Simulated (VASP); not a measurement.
The system is Cr.

```
CELL_PARAMETERS angstrom
2.54246 0.00000 0.00000
-1.27123 2.20183 0.00000
0.00000 0.00000 2.37561
ATOMIC_POSITIONS crystal
Cr 0.00000 0.00000 0.00000
```

The cell was built by a generator and needn't be a form met in nature.

```yaml
Program: VASP 6.6.1
Task: relaxation of cell and atoms
Functional: r2SCAN
Potentials_or_basis: VASP PAW PBE potentials, release 64 (Cr_pv)
Cutoff: 600 eV
k_mesh: 9 × 9 × 8
Occupations: gaussian, width 0.1 eV
Spin: no spin polarisation
```

At the start: pressure -16.4 GPa; volume 13.30 Å³/atom.

How do energy, volume and symmetry change on relaxing?

Over 7 steps the energy falls by 61.7 meV/atom and the volume is 12.19 Å³/atom (-8.4 %); space group P6/mmm (No. 191, to 0.05 Å).

Step by step:
| step | energy change (eV) | largest force (eV/Å) | pressure (GPa) | volume (Å³) |
| --- | --- | --- | --- | --- |
| 1 | 0.0000 | 0.0000 | -16.42 | 13.30 |
| 2 | 0.0616 | 0.0000 | 32.15 | 10.84 |
| 3 | -0.0616 | 0.0000 | -0.50 | 12.21 |
| 4 | -0.0617 | 0.0000 | -0.13 | 12.19 |
| 5 | -0.0617 | 0.0000 | 0.27 | 12.17 |
| 6 | -0.0617 | 0.0000 | -0.33 | 12.20 |
| 7 | -0.0617 | 0.0000 | -0.06 | 12.19 |

Final structure:
```xyz
1
Lattice="2.4684 0.0000 0.0000 -1.2342 2.1377 0.0000 0.0000 0.0000 2.3095" Properties=species:S:1:pos:R:3 pbc="T T T"
Cr    0.0000    0.0000    0.0000
```

Caveat: the PAW data sets were made with another functional, which shifts forces and pressure a little; the run has no spin polarisation.

Timing: the r2SCAN cell relaxation behind this took 2.9 min on one MPI rank of Intel Xeon Platinum 8259CL (Skylake/Cascade Lake). The command was `mpirun -np 1 vasp_std > vasp.out`. The host was shared with other jobs.
